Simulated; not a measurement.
Theory: DFT PBE, scalar-relativistic, plane waves, PAW. Settings: cutoff 420 eV, Γ-centred meshes spaced at most about 0.3 Å⁻¹, and about 0.25 Å⁻¹ or finer for metals (2π included), Gaussian smearing. No spin polarisation.

Each guess is relaxed in cell and atoms at zero pressure, on a coarse mesh first where it starts far from rest and then on a converged one. The steps can't lower the symmetry of the start, but it can rise. Energies are static (0 K, no zero-point motion).

Two unrelaxed guesses for Si2As:

A.

```
Si As
1.0
     3.23223    0.00000    0.00000
     0.00000    3.23223    0.00000
     0.00000    0.00000    9.41610
Si As
4 2
Direct
  0.50000 0.00000 0.75530
  0.00000 0.50000 0.24470
  0.50000 0.00000 0.07760
  0.00000 0.50000 0.92240
  0.50000 0.00000 0.36650
  0.00000 0.50000 0.63350
```

B.

```
Si As
1.0
     6.00650    0.00000    0.00000
     0.00000    6.00650    0.00000
     0.00000    0.00000    2.38055
Si As
4 2
Direct
  0.86318 0.63682 0.00000
  0.13682 0.36318 0.00000
  0.63682 0.13682 0.00000
  0.36318 0.86318 0.00000
  0.50000 0.50000 0.00000
  0.00000 0.00000 0.00000
```

Task: Where do they end, and which end is lower?

Result: B ends lower, by 118 meV/atom. A: P4/nmm at 16.4 Å³/atom → P4/nmm at 18.2 Å³/atom; B: P4/mbm at 14.3 Å³/atom → P4/mbm at 18.7 Å³/atom. Counting As atoms around Si (those within 1.25 times the shortest such distance or 1.15 times the sum of covalent radii, 1.27 where that leaves under three; a slash parts the counts of unlike sites), the end of A has Si 1/4 and the end of B has Si 2. The end of B holds Si–Si chains (shortest 2.41 Å) and As–As chains (shortest 2.54 Å); in the end of A the shortest Si–Si distance is 2.61 Å, near bonding range too and the shortest As–As distance is 3.28 Å. End of A. Conventional cell: a = 3.281 Å, c = 10.151 Å. Around Si on its first site lie 4 Si at 2.61 Å, 4 As at 2.68 Å and 5 Si at 3.18–3.28 Å; Si on its second site has 1 As at 2.53 Å, 4 Si at 2.61 Å and 9 Si at 3.05–3.28 Å; around As lie 5 Si at 2.53–2.68 Å. End of B. Conventional cell: a = 6.651 Å, c = 2.539 Å. Si is surrounded by 3 Si at 2.41–2.54 Å and 2 As at 2.62 Å; As has 2 As at 2.54 Å and 4 Si at 2.62 Å.

Ends held by symmetry can be saddle points. Neither end is the lowest form computed: that has space group I4_1/amd (No. 141) and lies 78 meV/atom below the better end. Even the lowest of the cells shown lies +0.33 eV/atom against the elements. Weakly bound directions are ill-defined at this level, which has no dispersion term (P4/nmm), and this can change margins and order among such cells. Some structure types and database cells were kept out of the candidates from the start, so a known form may be missing.
